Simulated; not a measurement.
## Defect states of Tl on the B site in BP

Aim: see whether Tl on the B site in BP puts levels into the gap, and how many-body corrections move them.

Program: an electronic-structure code. Level of theory: LDA, HSE06 and G0W0 in a supercell, plane waves, PAW. Results are calculated unless marked as measured.

## (1) Set-up

The cell holds 32 atoms: 1 Tl, 15 B and 16 P. Its edges and angles: a = 7.860 Å, b = 7.860 Å, c = 7.860 Å, α = 109.5°, β = 109.5°, γ = 109.5°. It derives from BP. Nearest the centre at fractional (0.000, 0.000, 0.000): Tl1 at 0.00 Å, P20 at 2.34 Å, P17 at 2.34 Å, P22 at 2.34 Å, P29 at 2.34 Å, B6 at 3.29 Å, B8 at 3.29 Å, B15 at 3.29 Å.

The structure was relaxed with LDA (ions only). The runs that relaxed it are not among those shown. Spin-orbit coupling is left out unless a step names it.

## (2) The perfect supercell: LDA

This step: DFT, LDA, plane waves, PAW; PAW set soft_1.

input.yaml reads:

```yaml
crystal:
  lattice:
    - [-4.538, 4.538, -4.538]
    - [4.538, 4.538, 4.538]
    - [4.538, -4.538, -4.538]
  atoms:
    - { symbol: B, position: [0.0, 0.0, 0.0] }
    - { symbol: B, position: [0.25, 0.5, 0.25] }
    - { symbol: B, position: [0.5, 0.0, 0.5] }
    - { symbol: B, position: [0.75, 0.5, 0.75] }
    - { symbol: B, position: [0.75, 0.25, 0.0] }
    - { symbol: B, position: [0.0, 0.75, 0.25] }
    - { symbol: B, position: [0.25, 0.25, 0.5] }
    - { symbol: B, position: [0.5, 0.75, 0.75] }
    - { symbol: B, position: [0.5, 0.5, 0.0] }
    - { symbol: B, position: [0.75, 0.0, 0.25] }
    - { symbol: B, position: [0.0, 0.5, 0.5] }
    - { symbol: B, position: [0.25, 0.0, 0.75] }
    - { symbol: B, position: [0.25, 0.75, 0.0] }
    - { symbol: B, position: [0.5, 0.25, 0.25] }
    - { symbol: B, position: [0.75, 0.75, 0.5] }
    - { symbol: B, position: [0.0, 0.25, 0.75] }
    - { symbol: P, position: [0.0, 0.25, 0.0] }
    - { symbol: P, position: [0.25, 0.75, 0.25] }
    - { symbol: P, position: [0.5, 0.25, 0.5] }
    - { symbol: P, position: [0.75, 0.75, 0.75] }
    - { symbol: P, position: [0.75, 0.5, 0.0] }
    - { symbol: P, position: [0.0, 0.0, 0.25] }
    - { symbol: P, position: [0.25, 0.5, 0.5] }
    - { symbol: P, position: [0.5, 0.0, 0.75] }
    - { symbol: P, position: [0.5, 0.75, 0.0] }
    - { symbol: P, position: [0.75, 0.25, 0.25] }
    - { symbol: P, position: [0.0, 0.75, 0.5] }
    - { symbol: P, position: [0.25, 0.25, 0.75] }
    - { symbol: P, position: [0.25, 0.0, 0.0] }
    - { symbol: P, position: [0.5, 0.5, 0.25] }
    - { symbol: P, position: [0.75, 0.0, 0.5] }
    - { symbol: P, position: [0.0, 0.5, 0.75] }
kpoints:
  mp_grid: { grid: [2, 2, 2] }
hamiltonian:
  xc: lda
  pseudopotentials: { kind: paw, paw: { folder: soft_1 }, xc_functional: pbe }
scf:
  occupations: { method: fixed }
  n_extra_bands: 11
output:
  eigenvalues: true
```

Started as:

```bash
> dft run input.yaml --threads 4 --pin off --max-ram 17510MiB --backend cpu --events-out ev --progress --plain --runs-dir out
```

Numbers of over 12 decimals in the logs are rounded to 6 here.

What it wrote:

```text
scf.n_extra_bands = 11 over 64 filled bands (N_el = 128.0): the run solves 75 bands
Engine: dft, aarch64-unknown-linux-gnu
Pseudopotentials: kind: paw
Pseudopotential: B, paw, valence charge 3, recommended cutoff 420 eV (normal), soft_1/B.paw
Pseudopotential: P, paw, valence charge 5, recommended cutoff 420 eV (normal), soft_1/P.paw
Functional definition: SPW92
  exchange = slater_x
  correlation = pw_c
[...]
E_core_change = 2.610974  (= ΣΔE_core)
  E_smearing   = -0.000000  (= −TS)
  E_closure    = 0.000000  (closes the sum)
  Σ components = -14025.928147   (vs F -14025.928147, Δ=0.00e0)
--- Band table (eV) ---
  k-point 0: bands = [... 60 lower, 7.1099, 9.0366, 9.0366, 9.0366, 10.3366, 10.3366, 10.3366, 10.5813, ... 7 higher]
  k-point 1: bands = [... 60 lower, 6.7516, 6.7516, 8.6007, 8.6007, 11.1145, 11.1145, 11.9137, 11.9137, ... 7 higher]
  k-point 2: bands = [... 60 lower, 7.2883, 7.2883, 7.2883, 7.2883, 10.7961, 10.7961, 10.7961, 10.7961, ... 7 higher]
[key lines of the parts left out:]
SCF converged after 7 iterations
Free energy (F): -14025.928147 eV
Fermi energy:    9.036637 eV
```

It took 1.8 s on 4 threads of Arm Neoverse V1, shared host; peak memory 0.71 GiB; 6.1 s of CPU time.

This step gave:

```yaml
gap: 1.300 eV
valence_top_at: k = Γ
conduction_bottom_at: k = Γ
least_direct_gap: 1.300 eV
```

In a supercell the zone is folded, so edges from different points of the primitive zone can meet at one k.

## (3) The perfect supercell: G0W0

Now the one-shot GW correction: screening in the RPA, then the self-energy of the levels asked for. This step takes PAW set soft_1 files.

This step: G0W0 on LDA, plane waves, PAW; PAW set soft_1.

input.yaml, as its differences from that of step 2:

```diff
@@ -45,4 +45,6 @@
   occupations: { method: fixed }
-  n_extra_bands: 11
-output:
-  eigenvalues: true
+gw:
+  n_empty_bands: 394
+  ecut_chi: 85.0
+  qp_bands: [v5, c5]
+  screening: { model: contour_deformation }
```

What it wrote:

```text
[...]
Crystal: 32 atoms, lattice volume = 373.812 Å³
Basis set: ecut = 420 eV, 7395 PW (Γ)
Bands: 96, of which v1, the nominal top of the filled ones, is band 64 counted from 1 (63 counted from 0)
Symmetry: 384 space group operations
[...]
k-points: 3 of 8
[...]
0    67     10.3366    -7.2943    -3.9204   -11.8854  0.8020    11.0107    11.0073  root
[...]
2    66     10.7961    -8.0165    -3.8888   -12.7122  0.7994    11.6080    11.6030  root
     2    67     10.7961    -8.0165    -3.8888   -12.7122  0.7994    11.6080    11.6030  root
     2    68     10.7961    -8.0165    -3.8888   -12.7122  0.7994    11.6080    11.6030  root
     2    69     10.7961    -8.0165    -3.8888   -12.7122  0.7994    11.6080    11.6030  root
[key lines of the parts left out:]
SCF converged after 7 iterations
Free energy (F): -14025.928147 eV
Fermi energy:    9.036625 eV
```

Run time: 84 s. Hardware: 4 threads; peak memory 2.5 GiB.

Numbers from this step:

| Item | Value |
| --- | --- |
| bands summed | 458 |
| RPA ε∞ on this mesh (eigenvalues) | 9.473, 9.473, 9.473 |
| plane waves in the screening matrix | 675 |
| G0W0 gap on the mesh | 1.817 eV |
| k of the valence top | 0, 0, 0 |
| k of the conduction bottom | 0, 0, 0 |
| starting gap on the mesh | 1.300 eV |
| least direct G0W0 gap on the computed points | 1.817 eV |

The gap on the mesh goes from 1.30 eV to 1.82 eV, a correction of +0.52 eV. Between the two edge states, bare exchange in place of the xc potential would open the gap by 6.06 eV, and correlation takes back 5.55 eV.

## (4) The perfect supercell: HSE06

The screened hybrid is the usual rung above semilocal functionals: a quarter of exact exchange, cut off beyond a few ångström.

This step: DFT, HSE06, plane waves, PAW; PAW set soft_1.

input.yaml, as its differences from that of step 3:

```diff
@@ -41,10 +41,8 @@
 hamiltonian:
-  xc: lda
-  pseudopotentials: { kind: paw, paw: { folder: soft_1 }, xc_functional: pbe }
+  xc: hse06
+  pseudopotentials: { kind: paw, paw: { folder: soft_1 } }
 scf:
   occupations: { method: fixed }
-gw:
-  n_empty_bands: 394
-  ecut_chi: 85.0
-  qp_bands: [v5, c5]
-  screening: { model: contour_deformation }
+  n_extra_bands: 7
+output:
+  eigenvalues: true
```

What it wrote:

```text
[...]
davidson cushion auto → on  (no smearing: the cushion is to keep the highest requested band from converging to the state above it; pin scf.eigensolver.cushion to override)
Crystal: 32 atoms, lattice volume = 373.812 Å³
Basis set: ecut = 420 eV, 7395 PW (Γ)
Bands: 71, of which v1, the nominal top of the filled ones, is band 64 counted from 1 (63 counted from 0)
Symmetry: 384 space group operations
[...]
k-points: 3 of 8
[...]
Free energy (F): -14610.087008 eV
Frozen-core exchange: fock
[...]
Internal energy: -14610.087008 eV  (E = F + TS)
E sigma→0 (E₀):  -14610.087008 eV
Fermi energy:    8.825908 eV
[...]
--- Band table (eV) ---
  k-point 0: bands = [... 60 lower, 6.7120, 8.8259, 8.8259, 8.8259, 10.8915, 10.8915, 10.8915, 11.2355, ... 3 higher]
  k-point 1: bands = [... 60 lower, 6.3836, 6.3836, 8.3457, 8.3457, 11.7617, 11.7617, 12.6093, 12.6093, ... 3 higher]
  k-point 2: bands = [... 60 lower, 6.8976, 6.8976, 6.8976, 6.8976, 11.4251, 11.4251, 11.4251, 11.4251, ... 3 higher]
```

Run time: 28 s. Hardware: 4 threads; peak memory 2.5 GiB; 1.7 min of CPU time.

This step gave:

| Property | Result |
| --- | --- |
| gap | 2.066 eV |
| valence top at | k = Γ |
| conduction bottom at | k = Γ |
| least direct gap | 2.066 eV |

The gap stands +0.77 eV against LDA.

## (5) Is the closed shell lowest? The triplet at this geometry

This step: DFT, LDA, plane waves, PAW; PAW set soft_1.

input.yaml reads:

```yaml
crystal:
  lattice:
    - [-4.538, 4.538, -4.538]
    - [4.538, 4.538, 4.538]
    - [4.538, -4.538, -4.538]
  atoms:
    - { symbol: Tl, position: [0.0, 0.0, 0.0] }
    - { symbol: B, position: [0.2548153365, 0.5121467238, 0.2548153365] }
    - { symbol: B, position: [0.5, 0.0, 0.5] }
    - { symbol: B, position: [0.7426686127, 0.4878532762, 0.7426686127] }
    - { symbol: B, position: [0.7451846635, 0.2573313873, 0.0] }
    - { symbol: B, position: [0.0, 0.7451846635, 0.2573313873] }
    - { symbol: B, position: [0.2548153365, 0.2548153365, 0.5121467238] }
    - { symbol: B, position: [0.4878532762, 0.7426686127, 0.7426686127] }
    - { symbol: B, position: [0.5, 0.5, 0.0] }
    - { symbol: B, position: [0.7451846635, 0.0, 0.2573313873] }
    - { symbol: B, position: [0.0, 0.5, 0.5] }
    - { symbol: B, position: [0.2573313873, 0.0, 0.7451846635] }
    - { symbol: B, position: [0.2573313873, 0.7451846635, 0.0] }
    - { symbol: B, position: [0.5121467238, 0.2548153365, 0.2548153365] }
    - { symbol: B, position: [0.7426686127, 0.7426686127, 0.4878532762] }
    - { symbol: B, position: [0.0, 0.2573313873, 0.7451846635] }
    - { symbol: P, position: [0.0, 0.2975318867, 0.0] }
    - { symbol: P, position: [0.2545446042, 0.7573366959, 0.2545446042] }
    - { symbol: P, position: [0.4972079083, 0.2426633041, 0.4972079083] }
    - { symbol: P, position: [0.7024681133, 0.7024681133, 0.7024681133] }
    - { symbol: P, position: [0.7454553958, 0.5027920917, 0.0] }
    - { symbol: P, position: [0.0, 0.0, 0.2975318867] }
    - { symbol: P, position: [0.2426633041, 0.4972079083, 0.4972079083] }
    - { symbol: P, position: [0.5027920917, 0.0, 0.7454553958] }
    - { symbol: P, position: [0.5027920917, 0.7454553958, 0.0] }
    - { symbol: P, position: [0.7573366959, 0.2545446042, 0.2545446042] }
    - { symbol: P, position: [0.0, 0.7454553958, 0.5027920917] }
    - { symbol: P, position: [0.2545446042, 0.2545446042, 0.7573366959] }
    - { symbol: P, position: [0.2975318867, 0.0, 0.0] }
    - { symbol: P, position: [0.4972079083, 0.4972079083, 0.2426633041] }
    - { symbol: P, position: [0.7454553958, 0.0, 0.5027920917] }
    - { symbol: P, position: [0.0, 0.5027920917, 0.7454553958] }
kpoints:
  mp_grid: { grid: [2, 2, 2] }
hamiltonian:
  xc: lda
  pseudopotentials: { kind: paw, paw: { folder: soft_1 }, xc_functional: pbe }
scf:
  occupations: { method: fermi_dirac, width: 0.01 }
  n_extra_bands: 14
output:
  eigenvalues: true
magnetization:
  spin_polarized: true
  initial_magnetization: 2.0
  spin_locking: { lock_magnetization: hard }
```

What it wrote:

```text
Warning: the band count 84 (scf.n_extra_bands) hosts the net moment |M| = 2.0000 μB (N_el = 138) but caps the reachable moment at 2·n_bands − N_el = 30.0000 μB, below the 102 bands that the automatic rule leaves for it — a moment growing past the seed, or the majority channel's smearing tail, pins there with fewer empty majority states than that count leaves; raise or omit scf.n_extra_bands unless the cap is intended
[...]
k-point 0 ↑: bands = [... 65 lower, 8.5442, 10.0980, 10.0980, 10.0980, 10.5262, 11.2779, 11.2779, 11.2779, ... 11 higher]
  k-point 1 ↑: bands = [... 65 lower, 8.4599, 8.8606, 9.1927, 9.8032, 11.5910, 11.8870, 12.4096, 12.5748, ... 11 higher]
  k-point 2 ↑: bands = [... 65 lower, 8.0373, 9.0776, 9.0776, 9.0776, 11.3200, 11.3200, 11.6699, 11.7371, ... 11 higher]
  k-point 2 ↓: bands = [... 65 lower, 8.1116, 9.1732, 9.1732, 9.1732, 11.3970, 11.3970, 11.7454, 11.8072, ... 11 higher]
[key lines of the parts left out:]
SCF converged after 8 iterations
Magnetization: 2.0000 μB (70.0000 up, 68.0000 down)
Free energy (F): -25018.248554 eV
Fermi energy:    10.663449 (↑ 11.450160, ↓ 9.876739) eV
```

The job ended after 3.6 s (4 threads; peak memory 0.9 GiB).

## (6) The defect cell: LDA

input.yaml, as its differences from that of step 5:

```diff
@@ -44,9 +44,17 @@
 scf:
-  occupations: { method: fermi_dirac, width: 0.01 }
-  n_extra_bands: 14
+  occupations: { method: fixed }
+  n_extra_bands: 11
 output:
   eigenvalues: true
-magnetization:
-  spin_polarized: true
-  initial_magnetization: 2.0
-  spin_locking: { lock_magnetization: hard }
+  band_densities:
+    - { bands: [v5, v5] }
+    - { bands: [v4, v4] }
+    - { bands: [v3, v3] }
+    - { bands: [v2, v2] }
+    - { bands: [v1, v1] }
+    - { bands: [c1, c1] }
+    - { bands: [c2, c2] }
+    - { bands: [c3, c3] }
+    - { bands: [c4, c4] }
+    - { bands: [c5, c5] }
+  volumetric_format: npy
```

What it wrote:

```text
[...]
Crystal: 32 atoms, lattice volume = 373.812 Å³
Basis set: ecut = 420 eV, 7395 PW (Γ)
Bands: 80, of which v1, the nominal top of the filled ones, is band 69 counted from 1 (68 counted from 0)
Symmetry: 24 space group operations
[...]
k-points: 3 of 8
[...]
SCF iter   1: F=—  HF=-25032.060216 eV  |F-HF|=—  |Δ(HF+E_count)|=         —  Δρ=9.11e-2  dr2=3.53e1  ethr=3.10e-3  ⟨swp⟩=6.0  Hψ=1013  notcnv=0  defer=21
[...]
SCF iter   8: F=-25019.450435 eV  HF=-25019.450435 eV  |F-HF|=7.52e-9  |Δ(HF+E_count)|=   3.62e-8  Δρ=2.15e-6  dr2=2.08e-8  ethr=7.25e-11  ⟨swp⟩=18.7  Hψ=1247  notcnv=0
SCF 1 converged in 8 iterations: F = -25019.450435 eV  dr2 = 2.08e-8
[...]
SCF converged after 8 iterations
Free energy (F): -25019.450435 eV
[...]
Internal energy: -25019.450435 eV  (E = F + TS)
E sigma→0 (E₀):  -25019.450435 eV
Fermi energy:    10.198716 eV
[...]
--- Band table (eV) ---
  k-point 0: bands = [... 65 lower, 8.6228, 10.1987, 10.1987, 10.1987, 10.5927, 11.3105, 11.3105, 11.3176, ... 7 higher]
  k-point 1: bands = [... 65 lower, 8.5941, 8.9884, 9.2371, 9.9084, 11.6232, 11.9577, 12.4535, 12.6297, ... 7 higher]
  k-point 2: bands = [... 65 lower, 8.0915, 9.2092, 9.2092, 9.2092, 11.3578, 11.3578, 11.7185, 11.7881, ... 7 higher]
--- Band densities, each state counted as filled ---
  window                                       electrons  max residual (eV)  cut levels
  bands: [v5, v5]                               2.000000             1.7e-5           2
  bands: [v4, v4]                               2.000000             1.7e-5           2
  bands: [v3, v3]                               2.000000             2.5e-5           2
  bands: [v2, v2]                               2.000000             2.5e-5           2
  bands: [v1, v1]                               2.000000             2.6e-5           2
  bands: [c1, c1]                               2.000000             3.3e-4           1
  bands: [c2, c2]                               2.000000             3.3e-4           2
  bands: [c3, c3]                               2.000000             2.3e-4           1
  bands: [c4, c4]                               2.000000             1.3e-6           2
  bands: [c5, c5]                               2.000000             1.3e-6           2
```

Elapsed: 6.7 s, on 4 threads; peak memory 0.86 GiB; 25 s of CPU time.

Numbers from this step:

```
highest filled to lowest empty level : 0.3940 eV
highest filled level at              : k = Γ
lowest empty level at                : k = Γ
least direct gap                     : 0.3940 eV
```

Levels on the run's own zero; densities are means over the k mesh. Frontier bands, by row:

```csv
band,lowest (eV),highest (eV),share of its density within 3 A of the centre,share of the cell's volume,participation ratio
v5,7.786,8.623,0.3116,0.3022,0.5079
v4,8.091,8.623,0.4704,0.3022,0.3452
v3,8.988,10.2,0.4619,0.3022,0.3217
v2,9.209,10.2,0.2345,0.3022,0.4834
v1,9.209,10.2,0.3846,0.3022,0.397
c1,10.59,11.62,0.2129,0.3022,0.822
c2,11.31,11.96,0.33,0.3022,0.7157
c3,11.31,12.45,0.2752,0.3022,0.6227
c4,11.32,12.63,0.3147,0.3022,0.7847
c5,11.32,12.78,0.2635,0.3022,0.7323
```

Band density in the ac plane at fractional y = 0.000, through the centre, with atoms of Tl and B and P within 0.45 Å of it.

Ten even steps from '0' (-0.20 × 1e-2 Å⁻³) to '9' (3.27 × 1e-2 Å⁻³), each cell a mean:
```
1232232221000000001321
3322356421111110001232
2212466211122210001223
1112474123333210001111
0012573466412210000000
0012337997312210000000
0011138865233210000000
0000023332343111111110
0000011112343212222210
0000000012343333223210
0000000012334443113210
1110000012333332343110
1211000012222225763111
2331100011111136962122
1332100000000138941242
1331000000000138734662
2221000000000123377653
2211000110000001354432
2221111211000001222222
3322123331100001111123
2232223332100000001232
0232221121100000001231
```
Columns run along a (7.9 Å), rows up along c (7.9 Å). Atoms in or near the plane, at fractional coordinates: Tl at (0.00, 0.00), B at (0.50, 0.50), B at (0.75, 0.26), B at (0.26, 0.75), P at (0.00, 0.30), P at (0.50, 0.75), P at (0.30, 0.00), P at (0.75, 0.50).

Band density in the ac plane at fractional y = 0.000, through the centre, with atoms of Tl and B and P within 0.45 Å of it.

Ten steps, logarithmic in the rise over the least value, from '0' (0.000 Å⁻³) to '9' (0.079 Å⁻³), each cell a mean:
```
8768984787521000246778
7778865775312210246657
7666546653134320245667
5543356532345421245566
3212455445434321234444
1013545566513322222222
0024434566534432211000
0123323455445543222210
0122112344356554334320
1111001222256654345421
3332111234455543134312
6653211346642345543135
7764212356642456652357
8753112455432456643578
6532112343322345545677
6764212222111234556654
9975321111110123455468
9975432112210134543589
8766554234321234323688
5556776356531222114676
8757997577631110025677
9858996687631000135778
```
Columns run along a (7.9 Å), rows up along c (7.9 Å). Atoms in or near the plane, at fractional coordinates: Tl at (0.00, 0.00), B at (0.50, 0.50), B at (0.75, 0.26), B at (0.26, 0.75), P at (0.00, 0.30), P at (0.50, 0.75), P at (0.30, 0.00), P at (0.75, 0.50).

The triplet lies +1.20 eV from this closed shell.

(Part 1 of 2 ends here.)

[Paths, hosts, dates, memory and timing lines, banners, echoed tables and standing remarks are left out of the program output.]

[Logs are printed without paths, hosts, clocks, repeated set-up lines and the standing remarks that a program may print on its own settings, such as how far it seeks lower states.]

[Runs of the session that timed out or met a known fault of the program may be left out.]

[Cells called generated may have been cut or substituted from an entry of the Crystallography Open Database or the Materials Project.]

[Hosts, paths, dates, database ids (printed as entryN), source tags and the programs' standing remarks are cut or masked in the printed files.]
